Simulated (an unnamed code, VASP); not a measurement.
# Ga26MoN27 (Mo_Ga) in two plane-wave programs

One calculation is typed for both programs; each brings its own data sets. How far apart do they land? The cell is taken from a series of runs on this material, whose earlier steps may have relaxed, scaled, displaced or heated it; both programs get it as it stands.

Method: plane waves, with VASP 6.6.1 beside it; r2SCAN, in the unnamed code.

## 1. Set-up

The cell holds 54 atoms: 26 Ga, 27 N and 1 Mo. Its edges and angles: a = 9.542 Å, b = 9.542 Å, c = 9.542 Å, α = 60.0°, β = 60.0°, γ = 60.0°. It derives from GaN (GaN (F-43m)). Nearest the centre at fractional (0.333, 0.667, 0.667): Mo54 at 0.19 Å, N44 at 2.02 Å, N41 at 2.10 Å, N43 at 2.10 Å, N35 at 2.10 Å, Ga15 at 3.16 Å, Ga17 at 3.16 Å, Ga9 at 3.17 Å.

Coordinates:

```cif
data_structure
_symmetry_space_group_name_H-M 'P 1'
_symmetry_Int_Tables_number 1
_cell_length_a 9.5421
_cell_length_b 9.5421
_cell_length_c 9.5421
_cell_angle_alpha 60.000
_cell_angle_beta 60.000
_cell_angle_gamma 60.000
_cell_volume 614.35
loop_
_atom_site_label
_atom_site_type_symbol
_atom_site_fract_x
_atom_site_fract_y
_atom_site_fract_z
_atom_site_occupancy
Ga1 Ga 0.00042 0.00060 0.00035 1
Ga2 Ga 0.99986 0.00094 0.33352 1
Ga3 Ga 0.99810 0.00349 0.66759 1
Ga4 Ga 0.99985 0.33374 0.00070 1
Ga5 Ga 0.00007 0.33394 0.33369 1
Ga6 Ga 0.99979 0.33371 0.66761 1
Ga7 Ga 0.99811 0.66780 0.00328 1
Ga8 Ga 0.99981 0.66786 0.33347 1
Ga9 Ga 0.00224 0.66597 0.66574 1
Ga10 Ga 0.33446 0.99988 0.99965 1
Ga11 Ga 0.33392 0.00356 0.33174 1
Ga12 Ga 0.33430 0.99899 0.66795 1
Ga13 Ga 0.33391 0.33198 0.00331 1
Ga14 Ga 0.33398 0.33373 0.33343 1
Ga15 Ga 0.33198 0.33640 0.66569 1
Ga16 Ga 0.33430 0.66825 0.99871 1
Ga17 Ga 0.33199 0.66591 0.33617 1
Ga18 Ga 0.66655 0.00045 0.00023 1
Ga19 Ga 0.66669 0.00060 0.33408 1
Ga20 Ga 0.66590 0.99991 0.66816 1
Ga21 Ga 0.66667 0.33434 0.00036 1
Ga22 Ga 0.66705 0.33373 0.33352 1
Ga23 Ga 0.66967 0.33195 0.66757 1
Ga24 Ga 0.66591 0.66838 0.99969 1
Ga25 Ga 0.66971 0.66779 0.33171 1
Ga26 Ga 0.66499 0.66822 0.66797 1
N27 N 0.08367 0.08401 0.08376 1
N28 N 0.08349 0.08406 0.41714 1
N29 N 0.08339 0.08447 0.75052 1
N30 N 0.08348 0.41737 0.08384 1
N31 N 0.08344 0.41733 0.41708 1
N32 N 0.08161 0.41555 0.75209 1
N33 N 0.08339 0.75077 0.08422 1
N34 N 0.08160 0.75232 0.41532 1
N35 N 0.06375 0.75855 0.75836 1
N36 N 0.41681 0.08385 0.08359 1
N37 N 0.41685 0.08448 0.41707 1
N38 N 0.41604 0.08492 0.74978 1
N39 N 0.41684 0.41735 0.08419 1
N40 N 0.41846 0.41552 0.41526 1
N41 N 0.42475 0.39760 0.75840 1
N42 N 0.41605 0.75001 0.08468 1
N43 N 0.42480 0.75868 0.39730 1
N44 N 0.41958 0.75357 0.75329 1
N45 N 0.75009 0.08400 0.08377 1
N46 N 0.75009 0.08399 0.41738 1
N47 N 0.74996 0.08382 0.75048 1
N48 N 0.75008 0.41761 0.08377 1
N49 N 0.75019 0.41736 0.41715 1
N50 N 0.75055 0.41732 0.75053 1
N51 N 0.74997 0.75071 0.08358 1
N52 N 0.75057 0.75077 0.41706 1
N53 N 0.75091 0.75003 0.74978 1
Mo54 Mo 0.32519 0.65900 0.65867 1
```

## 2. The unnamed code: single point, r2SCAN

The unnamed code runs on its PAW soft_1 files.

A single point takes one fixed geometry, so differences don't come from the geometry; what else differs is listed under the comparison.

input.yaml reads:

```yaml
crystal:
  checkpoint: "../qm1_M4.relax.run"
  host: checkpoint
basis:
  ecutwfc: 500
  xc_grid: 2
hamiltonian:
  xc: r2scan
  pseudopotentials: { kind: paw, paw: { folder: soft_1 } }
kpoints:
  mp_grid: { grid: [2, 2, 2], shift: [0.5, 0.5, 0.5] }
scf:
  occupations: { method: fermi_dirac, width: 0.01 }
  max_iter: 60
output:
  forces: true
  eigenvalues: true
  charged_corrections: { defect_position: [0.333333, 0.666667, 0.666667] }
checkpoint:
  read: "../qm1_M4.relax.run"
  write: "../qm1_M4.point_neutral.run"
  compress: false
  write_wavefunctions: false
  write_every: 100000
magnetization:
  spin_polarized: true
  initial_magnetization: 1
  spin_locking: { lock_magnetization: hard }
```

Started as:

```sh
> dft run input.yaml --threads 8 --pin off --max-ram 15073MiB --backend cpu --events-out ev --progress --plain --runs-dir out
```

Numbers of over 12 decimals in the logs are rounded to 6 here.

The program printed:

```text
Warning: This run holds its total moment fixed (magnetization.spin_locking.lock_magnetization: hard) and mixes its density by anderson or broyden (scf.mixing.algorithm, typed or taken by auto). Slabs with a fixed moment have converged under broyden above another state at the same moment, at the default mixing steps and at smaller ones, and under scf.lower_state_search: standard, light or off a state that such a mixer [...]
checkpoint.read: neither the saved density nor the saved orbitals are used: the state is of another total charge, and does not settle where this run's electrons and spins go. The run starts from its atoms. Which states do: the manual's quickstart, A charge series.
crystal.checkpoint: the structure is that of <dir>, a `relax` run, at its step 6: its result, under r2scan at a charge of -1 e; 54 atoms read, 1 with a starting moment; this deck's charge is 0 e; no density is read with it (checkpoint.read); crystal.structure_sha256 for this input is
Engine: dft, aarch64-unknown-linux-gnu
Pseudopotentials: kind: paw
Pseudopotential: Ga, paw, valence charge 13, recommended cutoff 500 eV (meta_gga), soft_1/Ga.paw
Pseudopotential: N, paw, valence charge 5, recommended cutoff 500 eV (meta_gga), soft_1/N.paw
Pseudopotential: Mo, paw, valence charge 14, recommended cutoff 500 eV (meta_gga), soft_1/Mo.paw
Functional definition: r2SCAN
  parameter k0 = 0.174
  parameter k1 = 0.065
  parameter a1 = 4.9479
  exchange = r2scan_x(k0 = k0, k1 = k1, a1 = a1)
  correlation = r2scan_c
Crystal: 54 atoms, lattice volume = 614.353 Å³
Basis set: ecut = 500 eV, 15593 PW (Γ), exchange–correlation on 144×144×144 points (8 copies of the dense FFT grid, shifted against one another)
Bands: 298, of which v1, the nominal top of the filled ones, is band 244 counted from 1 (243 counted from 0)
Symmetry: 1 space group operations
Space group: P1 (ITA 1), of the structure as read, at distance tolerance 8.5e-5 Å
Magnetic group: BNS 1.1 (UNI 1), of the structure as read, at distance tolerance 8.5e-5 Å
k-points: 4 of 8 (time reversal used)
Non-local potential: Ga, projectors of the file, l = 0: 2, l = 1: 2, l = 2: 3, l = 3: 1
Non-local potential: N, projectors of the file, l = 0: 2, l = 1: 2, l = 2: 1
Non-local potential: Mo, projectors of the file, l = 0: 3, l = 1: 2, l = 2: 2, l = 3: 1
PAW form: soft (Blöchl's): semilocal exchange-correlation on the pseudo side does not see the compensation charge
PAW frozen core: Ga, regenerated for the run's functional (the file was generated under x = pbe(κ = 0.804, μ = 0.219515), c = pbe(β = 0.066725))
PAW frozen core: N, regenerated for the run's functional (the file was generated under x = pbe(κ = 0.804, μ = 0.219515), c = pbe(β = 0.066725))
PAW frozen core: Mo, regenerated for the run's functional (the file was generated under x = pbe(κ = 0.804, μ = 0.219515), c = pbe(β = 0.066725))
PAW one-centre angular grid: Ga, 590 points (default); XC on 160 Gauss nodes
PAW one-centre angular grid: N, 302 points (default); XC on 160 Gauss nodes
PAW one-centre angular grid: Mo, 590 points (default); XC on 160 Gauss nodes
Initial density: superposition of atomic densities (chi_scale 0.1, normalization cell, long waves kept (reshape's long-wave potential 0.25 eV rms))
Starting moments: Σ|m| = 7 μB on 54 of 54 sites
Initial wavefunctions: pseudopotential atomic-orbital guess
Functional: x = r2scan, c = r2scan; τ floored in thin density (d = 2e-4 eV/Å³)
SCF iter   1: F=—  HF=-113773.873950 eV  |F-HF|=—  |Δ(HF+E_count)|=         —  Δρ=4.78e-2 (↑4.78e-2 ↓4.17e-2)  dr2=4.24e1  dr2_τ=9.69e-1  dr2_m=7.42e-1  M=1.000 μB ∫|m|=3.603 μB  β_m=1.00  ethr=3.10e-3  ⟨swp⟩=5.6  Hψ=7780  notcnv=0  defer=9
preconditioner: auto → Resta (q_TF=auto, 2.625 Å⁻¹)  ε∞=4.3  [insulator: Δε(μ)=0.600 eV  Ē_g=18.114 eV  σ=0.010 eV  W_gap=0.66  n_scr=168 (ndim 8)  ℏωp=32.8 eV  f_vac=0.000  D(μ)=17.11/eV (n_scr^D=112)  ε∞_Penn≈4.3]
spin=Collinear: Resta preconditioning applied to the charge; magnetization (m = ρ↑ − ρ↓) channel mixes plain (no charge-response kernel on spin).
SCF iter   2: F=—  HF=-113847.361059 eV  |F-HF|=—  |Δ(HF+E_count)|=    7.35e1  Δρ=3.26e-2 (↑3.26e-2 ↓3.21e-2)  dr2=2.13e1  dr2_τ=3.67e-2  dr2_m=3.25e-2  M=1.000 μB ∫|m|=3.385 μB  β_m=1.00  ethr=3.10e-3  ⟨swp⟩=2.5  Hψ=4734  notcnv=0  defer=397  κ⁻¹=1.0e0(r=1)
[...]
k-point 1 ↑: bands = [... 240 lower, 9.2577, 9.3844, 10.8095, 10.9065, 12.5479, 12.9197, 13.1440, 13.6575, ... 50 higher]
  k-point 2 ↑: bands = [... 240 lower, 9.2576, 9.3845, 10.8088, 10.9073, 12.5486, 12.9193, 13.1441, 13.6573, ... 50 higher]
  k-point 3 ↓: bands = [... 240 lower, 9.2542, 9.3871, 12.1857, 12.8640, 13.0310, 13.0457, 13.3280, 13.6343, ... 50 higher]
```

Run time: 2.6 min. Hardware: 8 threads of Arm Neoverse V2, shared host; peak memory 8 GiB.

## 3. VASP: single point, r2SCAN

The same cell, functional, mesh and smearing now go to VASP, with its own data sets.

Lines of VASP's logs that name or quote its potential files are left out.

INCAR reads:

```
SYSTEM = Ga26MoN27
PREC = Accurate
ENCUT = 580
EDIFF = 1E-06
NELM = 200
ISMEAR = -1
SIGMA = 0.01
LREAL = Auto
ALGO = Normal
METAGGA = R2SCAN
LASPH = .TRUE.
NBANDS = 288
ISPIN = 2
MAGMOM = 0 -0 0 -0 -0 -0 0 -0 -0 -0 0 0 0 -0 -0 0 -0 -0 0 -0 0 -0 0 -0 0 0 -0 -0 -0 -0 -0 -0.02 -0 -0.02 -0.01 0 -0 -0 -0 -0.02 -0.01 -0 -0.01 -0.05 -0 -0 0 -0 -0 -0 0 -0 -0 0.81
LMAXMIX = 4
LORBIT = 11
LWAVE = .FALSE.
LCHARG = .FALSE.
ISIF = 2
ISYM = 0
NUPDOWN = 1
GGA_COMPAT = .FALSE.
LMIXTAU = .TRUE.
KPAR = 4
```

POSCAR reads:

```
Ga26MoN27
1.0
    0.0000000000      6.7472908298      6.7472908298
    6.7472908298      0.0000000000      6.7472908298
    6.7472908298      6.7472908298      0.0000000000
Ga N Mo
26 27 1
Direct
    0.0004158985      0.0005969385      0.0003515781
    0.9998619326      0.0009372691      0.3335175801
    0.9980988507      0.0034906255      0.6675876531
    0.9998493257      0.3337383605      0.0006955380
    0.0000748975      0.3339375884      0.3336941170
    0.9997929988      0.3337052856      0.6676110794
    0.9981059158      0.6677988192      0.0032822901
    0.9998059018      0.6678588468      0.3334669986
    0.0022378890      0.6659703044      0.6657408979
    0.3344627038      0.9998830438      0.9996510098
    0.3339160490      0.0035573237      0.3317409032
    0.3343003943      0.9989915752      0.6679536267
    0.3339077198      0.3319776704      0.0033069559
    0.3339822501      0.3337345339      0.3334303266
    0.3319764662      0.3364032689      0.6656858871
    0.3342962080      0.6682465860      0.9987061422
    0.3319876479      0.6659128744      0.3361660187
    0.6665476097      0.0004515828      0.0002279634
    0.6666922910      0.0005962650      0.3340844727
    0.6658995463      0.9999144033      0.6681632748
    0.6666715504      0.3343387678      0.0003598930
    0.6670493898      0.3337339872      0.3335245005
    0.6696668740      0.3319543731      0.6675730204
    0.6659101852      0.6683791126      0.9996932126
    0.6697080616      0.6677924568      0.3317102932
    0.6649913557      0.6682212808      0.6679731697
    0.0836702895      0.0840095015      0.0837634077
    0.0834915501      0.0840570501      0.4171419258
    0.0833902396      0.0844738289      0.7505150986
    0.0834847394      0.4173656463      0.0838366078
    0.0834390216      0.4173309612      0.4170848241
    0.0816085406      0.4155474942      0.7520875462
    0.0833899445      0.7507651777      0.0842205870
    0.0816026264      0.7523249688      0.4153189392
    0.0637536718      0.7585499974      0.7583632810
    0.4168096901      0.0838513323      0.0835887177
    0.4168489762      0.0844827534      0.4170656924
    0.4160392035      0.0849209175      0.7497780345
    0.4168437599      0.4173549588      0.0841886095
    0.4184633253      0.4155174228      0.4152607459
    0.4247518830      0.3975994847      0.7584000350
    0.4160537963      0.7500104552      0.0846812432
    0.4247983801      0.7586812616      0.3972950820
    0.4195833272      0.7535736440      0.7532879273
    0.7500894162      0.0839997035      0.0837657777
    0.7500903784      0.0839867881      0.4173825080
    0.7499567193      0.0838210541      0.7504817441
    0.7500796412      0.4176083052      0.0837670039
    0.7501866322      0.4173601545      0.4171476035
    0.7505459055      0.4173242208      0.7505269136
    0.7499651207      0.7507101861      0.0835807724
    0.7505686137      0.7507721579      0.4170625675
    0.7509061755      0.7500282115      0.7497811782
    0.3251861128      0.6589982686      0.6586694059
```

KPOINTS reads:

```
Points of the shifted mesh
8
Reciprocal
 0.2500000000  0.2500000000  0.2500000000 1
 0.2500000000  0.2500000000  0.7500000000 1
 0.2500000000  0.7500000000  0.2500000000 1
 0.2500000000  0.7500000000  0.7500000000 1
 0.7500000000  0.2500000000  0.2500000000 1
 0.7500000000  0.2500000000  0.7500000000 1
 0.7500000000  0.7500000000  0.2500000000 1
 0.7500000000  0.7500000000  0.7500000000 1
```

PAW data sets: Ga_d, N and Mo_sv (PBE family, release 64).

Started as:

```sh
> mpirun -np 8 vasp_std
```

The program printed:

```text
[banner, memory and clock lines left out]
running    8 mpi-ranks, on    1 nodes
[...]
|                                                                             |
|           W    W    AA    RRRRR   N    N  II  N    N   GGGG   !!!           |
|           W    W   A  A   R    R  NN   N  II  NN   N  G    G  !!!           |
|           W    W  A    A  R    R  N N  N  II  N N  N  G       !!!           |
|           W WW W  AAAAAA  RRRRR   N  N N  II  N  N N  G  GGG   !            |
|           WW  WW  A    A  R   R   N   NN  II  N   NN  G    G                |
|           W    W  A    A  R    R  N    N  II  N    N   GGGG   !!!           |
|                                                                             |
|     For optimal performance we recommend to set                             |
|       NCORE = 2 up to number-of-cores-per-socket                            |
|     NCORE specifies how many cores store one orbital (NPAR=cpu/NCORE).      |
|     This setting can greatly improve the performance of VASP for DFT.       |
[...]
|                                                                             |
|     You enforced a specific xc type in the INCAR file but a different       |
|     [... a line on the potential file left out ...]
|     I HOPE YOU KNOW WHAT YOU ARE DOING!                                     |
|                                                                             |

 LDA part: xc-table for (None), standard interpolation
 POSCAR, INCAR and KPOINTS ok, starting setup
[...]
entering main loop
       N       E                     dE             d eps       ncg     rms          rms(c)
DAV:   1     0.982276760142E+04    0.98228E+04   -0.18631E+05  9488   0.344E+03
DAV:   2     0.196491412853E+04   -0.78579E+04   -0.74440E+04  9216   0.101E+03
DAV:   3    -0.355719984041E+03   -0.23206E+04   -0.21830E+04 10928   0.357E+02
DAV:   4    -0.696364021789E+03   -0.34064E+03   -0.32862E+03  9968   0.135E+02
[...]
DAV:  26    -0.601861704644E+03   -0.25245E-05   -0.21750E-05  8328   0.769E-03    0.129E-03
DAV:  27    -0.601861705794E+03   -0.11492E-05   -0.24033E-06  6048   0.537E-03    0.112E-03
DAV:  28    -0.601861706303E+03   -0.50955E-06   -0.45448E-07  5424   0.613E-03
   1 F= -.60186171E+03 E0= -.60186171E+03  d E =-.308768E-09  mag=     1.0000
```

Parts of OUTCAR (step 3):

```text
  FREE ENERGIE OF THE ION-ELECTRON SYSTEM (eV)
  ---------------------------------------------------
  free  energy   TOTEN  =      -601.8617063031 eV

  energy  without entropy=     -601.8617063028  energy(sigma->0) =     -601.86170630

 magnetization (x)
# of ion       s       p       d       tot
------------------------------------------
    1       -0.000   0.000  -0.000   0.000
    2       -0.001  -0.001  -0.001  -0.003
    3        0.003   0.003   0.000   0.006
    4       -0.001  -0.001  -0.001  -0.003
    5       -0.000   0.000  -0.000  -0.000
    6       -0.001  -0.002  -0.001  -0.004
    7        0.003   0.003   0.000   0.006
    8       -0.001  -0.002  -0.001  -0.004
    9        0.005   0.001  -0.009  -0.002
   10       -0.000  -0.000  -0.000  -0.000
   11        0.003   0.003   0.000   0.006
   12        0.003   0.004  -0.000   0.007
   13        0.003   0.003   0.000   0.006
[...]
--------------------------------------------------
tot         -0.001  -0.107   1.235   1.127

[... 1 further part left out ...]
```

The cell holds one magnetic atom, so no antiferromagnetic order fits into it.

## 4. Side by side

Known differences besides the potentials themselves: VASP starts from the moments at which the unnamed code ended; VASP keeps PBE cores, the unnamed code makes them for the functional; the cutoff is 500 eV in the unnamed code and 580 eV in VASP (PREC = Accurate, projectors in real space); site moments are counted in spheres of each program's own size. Total energies have different zeros and are not compared.

Compared:

```
                             quantity  unnamed  VASP  difference
total moment, fixed by the input (μB)    1.00   1.00        0.00
                  moment on Mo54 (μB)    0.81   1.26       -0.45
                   moment on N44 (μB)   -0.05  -0.05        0.00
```

Forces on 7 of the 54 atoms, those with the largest forces and the largest differences (eV/Å; atoms numbered as in POSCAR):

```
atom         unnamed x, y, z            VASP x, y, z
Ga11    0.255, -0.312, 0.390    0.269, -0.316, 0.392
Ga13    0.256, 0.387, -0.308    0.269, 0.391, -0.312
Ga23    -0.309, 0.389, 0.255    -0.315, 0.392, 0.263
 N35    -0.886, 0.676, 0.682    -0.898, 0.691, 0.697
 N41    0.677, -0.891, 0.680    0.690, -0.902, 0.697
 N43    0.676, 0.680, -0.896    0.689, 0.696, -0.906
 N44  -0.404, -0.404, -0.406  -0.433, -0.437, -0.438
```

The forces differ by 7.4 meV/Å r.m.s., which is 3.0 % of the r.m.s. force of 0.244 eV/Å (both taken over all components).

## 5. Outcome

| Quantity | Value |
| --- | --- |
| r.m.s. force difference (single point, r2SCAN) | 3.0 % of the r.m.s. force |

The r.m.s. force difference is 3.0 % of the r.m.s. force (single point, r2SCAN), at about the 3 % picked in this series as the mark of a large difference. How closely two codes agree says nothing of how well the functional describes the real material.

[Lines on the potential files, build, host, timing and source positions are cut from VASP's logs without a mark.]

[Logs are printed without paths, hosts, clocks, repeated set-up lines and the standing remarks that a program may print on its own settings, such as how far it seeks lower states.]

[Hosts, paths, dates, database ids (printed as entryN), source tags and the programs' standing remarks are cut or masked in the printed files.]

[VASP runs that did not converge can be left out without a line of their own.]
